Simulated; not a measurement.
# TiSe (Pm-3m): further runs

The runs below take TiSe through relaxation of cell and atoms, with PBE, PBE+D3(BJ), PBE+D3(BJ)-ATM, PBE+D4.

All numbers are computed with an electronic-structure code; they aren't measurements. Logs are shortened: lines on timing, memory, paths and dates and some standing lists are left out, and cuts for length are marked.

**1. The structure**

It takes space group Pm-3m (No. 221, cubic). The conventional cell has a = 3.204 Å, b = 3.204 Å, c = 3.204 Å, α = 90.00°, β = 90.00°, γ = 90.00°. Ti (site symmetry m-3m) is surrounded by 8 Se at 2.77 Å. Se (site symmetry m-3m) is surrounded by 8 Ti at 2.77 Å.

The cell was built by a generator and needn't be a form met in nature.

**2. Relaxation of cell and atoms, PBE**

Input file input.yaml:

```yaml
crystal:
  lattice:
    - [3.20359, 0.0, 0.0]
    - [0.0, 3.20359, 0.0]
    - [0.0, 0.0, 3.20359]
  atoms:
    - { symbol: Ti, position: [0.0, 0.0, 0.0] }
    - { symbol: Se, position: [0.5, 0.5, 0.5] }
hamiltonian:
  xc: pbe
  pseudopotentials: { kind: paw }
kpoints:
  mp_grid: { grid: [8, 8, 8] }
scf:
  occupations: { method: fermi_dirac, width: 0.05 }
output:
  forces: true
  stress: true
  eigenvalues: true
relax:
  f_tol: 0.01
  max_steps: 40
  cell: { stress_tol: 0.05 }
```

Potentials or basis: built-in PAW.

Command:

```sh
dft run input.yaml --threads 2 --pin off --max-ram 5632MiB --backend cpu --events-out ev --progress --plain --runs-dir out
```

Output:

```text
Warning: RAYON_NUM_THREADS=2 ignored (pool sized by the plan → 2); use --threads N
Engine: dft, aarch64-unknown-linux-gnu
Pseudopotentials: kind: paw
Pseudopotential: Ti, paw, valence charge 12, recommended cutoff 420 eV (normal), Ti.paw
Pseudopotential: Se, paw, valence charge 16, recommended cutoff 420 eV (normal), Se.paw
Functional definition: PBE
  parameter kappa = 0.804
  parameter beta = 0.06672455060314922
  exchange = pbe_x(kappa = kappa, mu = beta*pi^2/3)
  correlation = pbe_c(beta = beta)
Crystal: 2 atoms, lattice volume = 32.878 Å³
Basis set: ecut = 420 eV, 619 PW (Γ), exchange–correlation on 48×48×48 points (8 copies of the dense FFT grid, shifted against one another)
Bands: 18, of which v1, the nominal top of the filled ones, is band 14 counted from 1 (13 counted from 0)
Symmetry: 48 space group operations
Space group: Pm-3m (ITA 221), of the structure as read, at distance tolerance 3.2e-5 Å
k-points: 35 of 512
Non-local potential: Ti, projectors of the file, l = 0: 3, l = 1: 2, l = 2: 3, l = 3: 1
Non-local potential: Se, projectors of the file, l = 0: 2, l = 1: 2, l = 2: 3, l = 3: 1
PAW form: soft (Blöchl's): semilocal exchange-correlation on the pseudo side does not see the compensation charge
PAW one-centre angular grid: Ti, 590 points (default); XC on 64 Gauss nodes
PAW one-centre angular grid: Se, 590 points (default); XC on 64 Gauss nodes
Initial density: superposition of atomic densities (neutral atoms: chi_scale 0, normalization atom), corrected by the library's trained network
Initial wavefunctions: pseudopotential atomic-orbital guess
Functional: x = pbe(κ = 0.804, μ = 0.2195149727645171), c = pbe(β = 0.06672455060314922)
SCF iter   1: F=—  HF=-7970.454337 eV  |F-HF|=—  |Δ(HF+E_count)|=         —  Δρ=5.94e-3  dr2=1.23e-2  ethr=1.77e-3  ⟨swp⟩=5.1  Hψ=2563  notcnv=0
preconditioner: auto → none  [metal: Δε(μ)=0.105 eV  Ē_g=7.398 eV  σ=0.050 eV  W_gap=0.43  n_scr=6 (ndim 8)  ℏωp=20.5 eV  f_vac=0.000  D(μ)=0.76/eV (n_scr^D=6)  sad-step TF]
SCF iter   2: F=—  HF=-7970.453577 eV  |F-HF|=—  |Δ(HF+E_count)|=   7.60e-4  Δρ=3.77e-3  dr2=5.87e-3  ethr=4.40e-5  ⟨swp⟩=2.0  Hψ=1023  notcnv=0
SCF iter   3: F=—  HF=-7970.452805 eV  |F-HF|=—  |Δ(HF+E_count)|=   7.72e-4  Δρ=4.51e-4  dr2=6.73e-5  ethr=2.10e-5  ⟨swp⟩=2.0  Hψ=807  notcnv=0
SCF iter   4: F=—  HF=-7970.452805 eV  |F-HF|=—  |Δ(HF+E_count)|=   5.20e-7  Δρ=1.35e-4  dr2=3.52e-6  ethr=2.41e-7  ⟨swp⟩=2.1  Hψ=1116  notcnv=0
iter 5 did not close the SCF: its close was put off for the readings that it lacked (scf_convergence_deferred on its scf_iter line)
SCF iter   5: F=-7970.452806 eV  HF=-7970.452806 eV  |F-HF|=2.51e-8  |Δ(HF+E_count)|=   8.41e-7  Δρ=2.16e-5  dr2=7.40e-8  ethr=1.26e-8  ⟨swp⟩=2.0  Hψ=896  notcnv=0
SCF iter   6: F=-7970.452806 eV  HF=-7970.452806 eV  |F-HF|=1.51e-10  |Δ(HF+E_count)|=   6.03e-8  Δρ=2.91e-6  dr2=1.36e-9  ethr=2.64e-10  ⟨swp⟩=1.9  Hψ=2036  notcnv=0
SCF 1 converged in 6 iterations: F = -7970.452806 eV  dr2 = 1.36e-9
relax step   1: F+E_penalty+E_count = -7970.45280631 eV  Δ(F+E_penalty+E_count) = +0.000e0 eV  max|allowed force component| = 1.602e-31 eV/Å  Δτ_max = 0.0000 Å  P = -0.051 GPa  Ω = 32.878 Å³  (6 SCF iters, dr2 threshold 1.00e-7 eV, accepted)
Crystal: 2 atoms, lattice volume = 32.854 Å³
Initial density: handed on by an earlier stage of this run
Initial wavefunctions: those handed on with the density
iter 1 solved again at ethr=2.03e-8 eV; its pass at ethr=3.10e-3 eV (dr2=5.67e-6 eV) is discarded
SCF iter   1: F=—  HF=-7970.452810 eV  |F-HF|=—  |Δ(HF+E_count)|=         —  Δρ=9.12e-5  dr2=5.27e-6  ethr=2.03e-8  ⟨swp⟩=2.2  Hψ=2973  notcnv=0
preconditioner: auto → none  [metal: Δε(μ)=0.046 eV  Ē_g=7.341 eV  σ=0.050 eV  W_gap=0.22  n_scr=6 (ndim 8)  ℏωp=20.5 eV  f_vac=0.000  D(μ)=0.80/eV (n_scr^D=6)]
SCF iter   2: F=—  HF=-7970.452810 eV  |F-HF|=—  |Δ(HF+E_count)|=   6.05e-8  Δρ=3.53e-5  dr2=8.18e-7  ethr=1.88e-8  ⟨swp⟩=1.3  Hψ=643  notcnv=0
iter 3 did not close the SCF: its close was put off for the readings that it lacked (scf_convergence_deferred on its scf_iter line)
SCF iter   3: F=-7970.452810 eV  HF=-7970.452810 eV  |F-HF|=9.09e-10  |Δ(HF+E_count)|=   1.56e-7  Δρ=2.72e-6  dr2=1.45e-9  ethr=2.92e-9  ⟨swp⟩=2.0  Hψ=758  notcnv=0
iter 4 did not close the SCF: its close was put off for the readings that it lacked (scf_convergence_deferred on its scf_iter line)
SCF iter   4: F=-7970.452810 eV  HF=-7970.452810 eV  |F-HF|=3.64e-11  |Δ(HF+E_count)|=  2.53e-10  Δρ=1.01e-6  dr2=1.75e-10  ethr=5.18e-12  ⟨swp⟩=2.0  Hψ=1067  notcnv=0
iter 5 did not close the SCF: its close was put off for the readings that it lacked (scf_convergence_deferred on its scf_iter line)
SCF iter   5: F=-7970.452810 eV  HF=-7970.452810 eV  |F-HF|=9.09e-13  |Δ(HF+E_count)|=  2.27e-11  Δρ=1.17e-7  dr2=3.49e-12  ethr=1.00e-12  ⟨swp⟩=2.0  Hψ=1086  notcnv=0
SCF iter   6: F=-7970.452810 eV  HF=-7970.452810 eV  |F-HF|=1.82e-12  |Δ(HF+E_count)|=  9.09e-13  Δρ=3.85e-8  dr2=3.32e-13  ethr=1.00e-12  ⟨swp⟩=1.0  Hψ=1400  notcnv=0
SCF 2 converged in 6 iterations: F = -7970.452810 eV  dr2 = 3.32e-13
relax step   2: F+E_penalty+E_count = -7970.45281009 eV  Δ(F+E_penalty+E_count) = -3.777e-6 eV  max|allowed force component| = 1.578e-30 eV/Å  Δτ_max = 0.0000 Å  P = +0.036 GPa  Ω = 32.854 Å³  energy of the carried Pulay correction = +2.560e-6 eV  (6 SCF iters, dr2 threshold 6.59e-9 eV, accepted)
Initial wavefunctions: pseudopotential atomic-orbital guess (no wavefunctions were taken with the density)
iter 1 solved again at ethr=1.28e-8 eV; its pass at ethr=3.10e-3 eV (dr2=3.57e-6 eV) is discarded
SCF iter   1: F=—  HF=-7970.452803 eV  |F-HF|=—  |Δ(HF+E_count)|=         —  Δρ=9.72e-7  dr2=7.08e-11  ethr=1.28e-8  ⟨swp⟩=3.0  Hψ=4236  notcnv=0
eigensolver tolerance schedule: the retry pair's looser diagonalisation over-reported the residual by 50418.84 of it (diagonalisation noise at 0.26 of the residual, at the tolerance the schedule requests for it); recorded, not acted on — ethr = c·dr2/N_el stays at c = 1.0e-1
preconditioner: auto → none  [metal: Δε(μ)=0.048 eV  Ē_g=7.342 eV  σ=0.050 eV  W_gap=0.23  n_scr=6 (ndim 8)  ℏωp=20.5 eV  f_vac=0.000  D(μ)=0.80/eV (n_scr^D=6)]
SCF iter   2: F=—  HF=-7970.452806 eV  |F-HF|=—  |Δ(HF+E_count)|=   2.83e-6  Δρ=6.69e-7  dr2=5.51e-11  ethr=1.00e-12  ⟨swp⟩=2.7  Hψ=1237  notcnv=0
iter 3 did not close the SCF: its close was put off for the readings that it lacked (scf_convergence_deferred on its scf_iter line)
SCF iter   3: F=-7970.452806 eV  HF=-7970.452806 eV  |F-HF|=3.64e-12  |Δ(HF+E_count)|=  1.82e-12  Δρ=3.95e-7  dr2=1.21e-11  ethr=1.00e-12  ⟨swp⟩=1.0  Hψ=630  notcnv=0
iter 4 did not close the SCF: its close was put off for the readings that it lacked (scf_convergence_deferred on its scf_iter line)
SCF iter   4: F=-7970.452806 eV  HF=-7970.452806 eV  |F-HF|=0.00e0  |Δ(HF+E_count)|=  1.18e-11  Δρ=4.42e-8  dr2=3.25e-13  ethr=1.00e-12  ⟨swp⟩=1.0  Hψ=630  notcnv=0
iter 5 did not close the SCF: its close was put off for the readings that it lacked (scf_convergence_deferred on its scf_iter line)
SCF iter   5: F=-7970.452806 eV  HF=-7970.452806 eV  |F-HF|=9.09e-13  |Δ(HF+E_count)|=  9.09e-13  Δρ=1.36e-8  dr2=3.12e-14  ethr=1.00e-12  ⟨swp⟩=1.0  Hψ=630  notcnv=0
iter 6 did not close the SCF: its close was put off for the readings that it lacked (scf_convergence_deferred on its scf_iter line)
SCF iter   6: F=-7970.452806 eV  HF=-7970.452806 eV  |F-HF|=1.82e-12  |Δ(HF+E_count)|=  9.09e-13  Δρ=4.70e-9  dr2=4.70e-15  ethr=1.00e-12  ⟨swp⟩=1.0  Hψ=630  notcnv=0
SCF iter   7: F=-7970.452806 eV  HF=-7970.452806 eV  |F-HF|=9.09e-13  |Δ(HF+E_count)|=  2.73e-12  Δρ=1.01e-9  dr2=1.76e-16  ethr=1.00e-12  ⟨swp⟩=2.5  Hψ=1883  notcnv=0
SCF 3 converged in 7 iterations: F = -7970.452806 eV  dr2 = 1.76e-16
relax step   3: F+E_penalty+E_count = -7970.45280580 eV  Δ(F+E_penalty+E_count) = +4.283e-6 eV  max|allowed force component| = 1.578e-30 eV/Å  Δτ_max = 0.0000 Å  P = +0.036 GPa  Ω = 32.854 Å³  stress off target by 3.60e-2 GPa  SCF on the basis re-selected at this cell (its energy is not comparable with the rows above)  (7 SCF iters)
basis re-selected at this cell: Δ(F+E_penalty+E_count) = +4.283e-6 eV, ΔP = +0.000 GPa vs the last step (what re-selecting the basis moved, of the pressure what is left beyond the Pulay correction that the steps carried, after the strain that the cell walked since its last selection, with what the two solves' SCF thresholds leave and, on support functions, any second-order correction that the steps lacked; it is no measure of the basis error at this ecutwfc). This SCF's stress stands 3.60e-2 GPa from its target on what of the cell is left free (relax.cell.stress_tol is 5.00e-2 GPa) and its largest allowed force component is 1.58e-30 eV/Å (relax.f_tol is 1.00e-2 eV/Å): within both
SCF converged after 7 iterations
Free energy (F): -7970.452806 eV
Harris-Foulkes:  -7970.452806 eV  (|F-HF|=9.09e-13)
Internal energy: -7970.446367 eV  (E = F + TS)
E sigma→0 (E₀):  -7970.449586 eV
Entropy (-TS):   -0.006439 eV (-3.220 meV/atom)
Fermi energy:    15.316187 eV
--- Per-component energies (eV) ---
  E_band       = -429.984100
  E_kinetic    = 393.962454
  E_local      = -2681.137343  (includes V_loc(G=0)·N_el)
  E_nonlocal   = -586.072679
  E_hartree    = 1309.479124
  E_xc         = -203.474365
  E_vxc        = -222.678030  (∫ρ·V_xc dr)
  E_paw        = -2959.669759  (= ΣΔE_a)
  E_vpaw       = 46.983714  (= ΣTr[D̂ρ^β])
  E_aug_tail   = -0.000464  (compensation charges beyond the density's cutoff)
  E_ewald      = -3243.533336
  E_smearing   = -0.006439  (= −TS)
  E_closure    = -0.000000  (closes the sum)
  Σ components = -7970.452806   (vs F -7970.452806, Δ=0.00e0)
--- Forces (eV/Å), atoms counted from 1 ---
  atom   1  Ti    -0.00000000     0.00000000    -0.00000000
  atom   2  Se    -0.00000000    -0.00000000     0.00000000
  max |Σ_I F_I| component: 7.23e-30 eV/Å
--- Stress (GPa, compression-positive) ---
        0.035974       0.000000      -0.000000
        0.000000       0.035974       0.000000
       -0.000000       0.000000       0.035974
  P = ⅓ Tr σ = 0.0360 GPa (0.360 kbar)
--- Band table (eV; the first three rows and the last of 35) ---
  k-point 0: bands = ["-42.0517", "-33.2412", "-33.2412", "-33.2391", "-33.2391", "-33.2391", "-18.2613", "-18.2613", "-18.2613", "-0.5950", "13.5095", "13.5095", "13.6427", "13.6427", "13.6427", "16.6477", "16.6477", "16.6477"]
  k-point 1: bands = ["-42.0498", "-33.2411", "-33.2403", "-33.2393", "-33.2393", "-33.2390", "-18.2857", "-18.2589", "-18.2589", "-0.4280", "11.7398", "13.4870", "13.4870", "13.6139", "14.6453", "16.6743", "16.9294", "16.9294"]
  k-point 2: bands = ["-42.0450", "-33.2411", "-33.2399", "-33.2399", "-33.2390", "-33.2382", "-18.3443", "-18.2531", "-18.2531", "0.0246", "9.6573", "13.1681", "13.1681", "13.8879", "15.6311", "16.7396", "17.6296", "17.6296"]
  k-point 34: bands = ["-42.0124", "-33.2423", "-33.2423", "-33.2423", "-33.2320", "-33.2320", "-18.3735", "-18.3735", "-18.3735", "2.9513", "9.0755", "9.0755", "9.0755", "17.5725", "17.5725", "17.7293", "17.7293", "17.7293"]
--- Relaxed structure (2 steps of the walk, 2 accepted, 1 SCFs on fresh bases) ---
  F+E_penalty+E_count = -7970.45280580 eV   max|allowed force component| = 1.578e-30 eV/Å   (the final SCF, on the basis selected at the relaxed cell)
  cell:  # Å, volume = 32.8538 Å³
    - [3.202789203153091, 0.0, 8.024708101613482e-36]
    - [0.0, 3.202789203153091, 0.0]
    - [0.0, 0.0, 3.202789203153091]
  atoms:
    - { symbol: Ti, position: [4.892404462170201e-38, -4.8924044621702e-39, 2.4462022310851e-39] }
    - { symbol: Se, position: [0.49999999999999994, 0.49999999999999994, 0.49999999999999994] }
```

It took 2.8 s on 2 threads of Arm Neoverse V1, shared host; peak memory 0.32 GiB.

Results:

- Free energy: -7970.4528 eV
- Relaxed volume: 16.43 Å³/atom
- Relaxed cell: a = 3.203 Å, b = 3.203 Å, c = 3.203 Å, α = 90.00°, β = 90.00°, γ = 90.00°
- Space group after relaxing (to 0.05 Å): Pm-3m (No. 221)
- Energy gained by relaxing: 0.0 meV/atom
- Ionic steps: 3
- Pressure after relaxing: 0.0 GPa
- Band gap on the k mesh: none (metal or under the smearing width)

Final structure:
```
CELL_PARAMETERS angstrom
3.20279 0.00000 0.00000
0.00000 3.20279 0.00000
0.00000 0.00000 3.20279
ATOMIC_POSITIONS crystal
Ti 0.00000 0.00000 0.00000
Se 0.50000 0.50000 0.50000
```

Levels at points of the mesh, in eV from the Fermi level:
| k point | band 10 | band 11 | band 12 | band 13 | band 14 | band 15 | band 16 | band 17 | band 18 |
| --- | --- | --- | --- | --- | --- | --- | --- | --- | --- |
| (0.00, 0.00, 0.00) | -15.91 | -1.81 | -1.81 | -1.67 | -1.67 | -1.67 | 1.33 | 1.33 | 1.33 |
| (0.00, 0.00, -0.50) | -14.45 | -7.95 | -2.52 | -2.52 | -0.97 | 1.52 | 2.03 | 3.59 | 3.59 |
| (0.00, -0.50, -0.50) | -13.71 | -5.98 | -5.98 | -1.86 | -0.05 | 0.27 | 0.27 | 0.96 | 2.20 |
| (-0.50, -0.50, -0.50) | -12.36 | -6.24 | -6.24 | -6.24 | 2.26 | 2.26 | 2.41 | 2.41 | 2.41 |

Caveat: the plane-wave basis is chosen anew once the cell has moved, so the energies of steps on either side of that aren't comparable.

**3. Relaxation of cell and atoms, PBE+D3(BJ)**

Edit input.yaml of step 2 so:

```diff
@@ -11,2 +11,3 @@
   pseudopotentials: { kind: paw }
+  dispersion: d3bj
 kpoints:
@@ -19,2 +20,6 @@
   eigenvalues: true
+  write_density: true
+  write_potential: true
+  elf: true
+  volumetric_format: npy
 relax:
```

Potentials or basis: built-in PAW.

Command:

```sh
dft run input.yaml --threads 2 --pin off --max-ram 5632MiB --backend cpu --events-out ev --progress --plain --runs-dir out
```

Run time: 4.9 s. Hardware: 2 threads of Arm Neoverse V1, shared host; peak memory 0.32 GiB.

Results (log left out):

* Free energy: -7971.6404 eV
* Relaxed volume: 15.63 Å³/atom
* Relaxed cell: a = 3.150 Å, b = 3.150 Å, c = 3.150 Å, α = 90.00°, β = 90.00°, γ = 90.00°
* Space group after relaxing (to 0.05 Å): Pm-3m (No. 221)
* Energy gained by relaxing: 15.6 meV/atom
* Ionic steps: 5
* Pressure after relaxing: 0.0 GPa
* Band gap on the k mesh: none (metal or under the smearing width)

The path:
```csv
step,energy change (eV),largest force (eV/Å),volume (Å³)
1,0.0000,0.0000,32.88
2,-0.0141,0.0000,30.13
3,-0.0313,0.0000,31.36
4,-0.0314,0.0000,31.26
5,-0.0312,0.0000,31.26
```

Final structure:
```
Ti Se
1.0
     3.14998    0.00000    0.00000
     0.00000    3.14998    0.00000
     0.00000    0.00000    3.14998
Ti Se
1 1
Direct
  0.00000 0.00000 0.00000
  0.50000 0.50000 0.50000
```

Levels at points of the mesh, in eV from the Fermi level:
```tsv
k point	band 10	band 11	band 12	band 13	band 14	band 15	band 16	band 17	band 18
(0.00, 0.00, 0.00)	-16.26	-1.96	-1.96	-1.66	-1.66	-1.66	1.43	1.43	1.43
(0.00, 0.00, -0.50)	-14.66	-8.27	-2.61	-2.61	-1.05	1.63	2.21	3.89	3.89
(0.00, -0.50, -0.50)	-13.88	-6.20	-6.20	-1.97	0.06	0.27	0.27	1.12	2.38
(-0.50, -0.50, -0.50)	-12.37	-6.55	-6.55	-6.55	2.44	2.44	2.47	2.47	2.47
```

Caveat: the plane-wave basis is chosen anew once the cell has moved, so the energies of steps on either side of that aren't comparable; pairwise dispersion overbinds metals, which lowers pressure and volume.

**4. Relaxation of cell and atoms, PBE+D3(BJ)-ATM**

Edit input.yaml of step 3 so:

```diff
@@ -11,3 +11,3 @@
   pseudopotentials: { kind: paw }
-  dispersion: d3bj
+  dispersion: d3bjatm
 kpoints:
@@ -20,6 +20,2 @@
   eigenvalues: true
-  write_density: true
-  write_potential: true
-  elf: true
-  volumetric_format: npy
 relax:
```

Command:

```sh
dft run input.yaml --threads 2 --pin off --max-ram 5632MiB --backend cpu --events-out ev --progress --plain --runs-dir out
```

Wall time 5.1 s (2 threads of Arm Neoverse V1, shared host); peak memory 0.32 GiB.

The run converged. Its results:

```yaml
Free_energy: -7971.5399 eV
Relaxed_volume: 15.75 Å³/atom
Relaxed_cell: a = 3.158 Å, b = 3.158 Å, c = 3.158 Å, α = 90.00°, β = 90.00°, γ = 90.00°
Space_group_after_relaxing_to_0.05_Å: Pm-3m (No. 221)
Energy_gained_by_relaxing: 11.1 meV/atom
Ionic_steps: 5
Pressure_after_relaxing: 0.0 GPa
Band_gap_on_the_k_mesh: none (metal or under the smearing width)
```

Step by step:
| step | energy change (eV) | largest force (eV/Å) | volume (Å³) |
| --- | --- | --- | --- |
| 1 | 0.0000 | 0.0000 | 32.88 |
| 2 | -0.0100 | 0.0000 | 30.54 |
| 3 | -0.0224 | 0.0000 | 31.57 |
| 4 | -0.0225 | 0.0000 | 31.50 |
| 5 | -0.0223 | 0.0000 | 31.50 |

Final structure:
```
Ti Se
1.0
     3.15826    0.00000    0.00000
     0.00000    3.15826    0.00000
     0.00000    0.00000    3.15826
Ti Se
1 1
Direct
  0.00000 0.00000 0.00000
  0.50000 0.50000 0.50000
```

Levels at points of the mesh, in eV from the Fermi level:
```tsv
k point	band 11	band 12	band 13	band 14	band 15	band 16	band 17	band 18
(0.00, 0.00, 0.00)	-1.94	-1.94	-1.67	-1.67	-1.67	1.41	1.41	1.41
(0.00, 0.00, -0.50)	-8.22	-2.60	-2.60	-1.03	1.61	2.18	3.84	3.84
(0.00, -0.50, -0.50)	-6.16	-6.16	-1.95	0.04	0.27	0.27	1.09	2.35
(-0.50, -0.50, -0.50)	-6.50	-6.50	-6.50	2.41	2.41	2.46	2.46	2.46
```

Caveat: the plane-wave basis is chosen anew once the cell has moved, so the energies of steps on either side of that aren't comparable; pairwise dispersion overbinds metals, which lowers pressure and volume.

**5. Relaxation of cell and atoms, PBE+D4**

Edit input.yaml of step 4 so:

```diff
@@ -11,3 +11,3 @@
   pseudopotentials: { kind: paw }
-  dispersion: d3bjatm
+  dispersion: d4
 kpoints:
```

Command:

```sh
dft run input.yaml --threads 2 --pin off --max-ram 5632MiB --backend cpu --events-out ev --progress --plain --runs-dir out
```

It took 5.1 s on 2 threads of Arm Neoverse V1, shared host; peak memory 0.32 GiB.

It converged, with:

* Free energy: -7971.2173 eV
* Relaxed volume: 15.94 Å³/atom
* Relaxed cell: a = 3.171 Å, b = 3.171 Å, c = 3.171 Å, α = 90.00°, β = 90.00°, γ = 90.00°
* Space group after relaxing (to 0.05 Å): Pm-3m (No. 221)
* Energy gained by relaxing: 5.8 meV/atom
* Ionic steps: 5
* Pressure after relaxing: 0.0 GPa
* Band gap on the k mesh: none (metal or under the smearing width)

Step by step:
```tsv
step	energy change (eV)	largest force (eV/Å)	volume (Å³)
1	0.0000	0.0000	32.88
2	-0.0057	0.0000	31.17
3	-0.0118	0.0000	31.91
4	-0.0118	0.0000	31.87
5	-0.0117	0.0000	31.87
```

Final structure:
```
CELL_PARAMETERS angstrom
3.17055 0.00000 0.00000
0.00000 3.17055 0.00000
0.00000 0.00000 3.17055
ATOMIC_POSITIONS crystal
Ti 0.00000 0.00000 0.00000
Se 0.50000 0.50000 0.50000
```

Levels at points of the mesh, in eV from the Fermi level:
| k point | band 10 | band 11 | band 12 | band 13 | band 14 | band 15 | band 16 | band 17 | band 18 |
| --- | --- | --- | --- | --- | --- | --- | --- | --- | --- |
| (0.00, 0.00, 0.00) | -16.12 | -1.90 | -1.90 | -1.67 | -1.67 | -1.67 | 1.39 | 1.39 | 1.39 |
| (0.00, 0.00, -0.50) | -14.58 | -8.14 | -2.58 | -2.58 | -1.02 | 1.59 | 2.14 | 3.77 | 3.77 |
| (0.00, -0.50, -0.50) | -13.82 | -6.11 | -6.11 | -1.92 | 0.02 | 0.27 | 0.27 | 1.06 | 2.30 |
| (-0.50, -0.50, -0.50) | -12.37 | -6.43 | -6.43 | -6.43 | 2.37 | 2.37 | 2.45 | 2.45 | 2.45 |

Caveat: the plane-wave basis is chosen anew once the cell has moved, so the energies of steps on either side of that aren't comparable; pairwise dispersion overbinds metals, which lowers pressure and volume.

**6. Overview**

| level | gap on the mesh (eV) | pressure (GPa) | relaxed volume (Å³/atom) |
| --- | --- | --- | --- |
| PBE | none | 0.0 | 16.43 |
| PBE+D3(BJ) | none | 0.0 | 15.63 |
| PBE+D3(BJ)-ATM | none | 0.0 | 15.75 |
| PBE+D4 | none | 0.0 | 15.94 |

Alike in all rows: task relaxation of cell and atoms; potentials or basis built-in PAW; no spin polarisation; cell relaxed; k mesh 8 × 8 × 8; cutoff (eV) 420; smearing fermi-dirac 0.05 eV.

Caveats: the plane-wave basis is chosen anew once the cell has moved, so the energies of steps on either side of that aren't comparable; pairwise dispersion overbinds metals, which lowers pressure and volume (some runs).

Absolute energies hang on the potentials; compare differences alone.
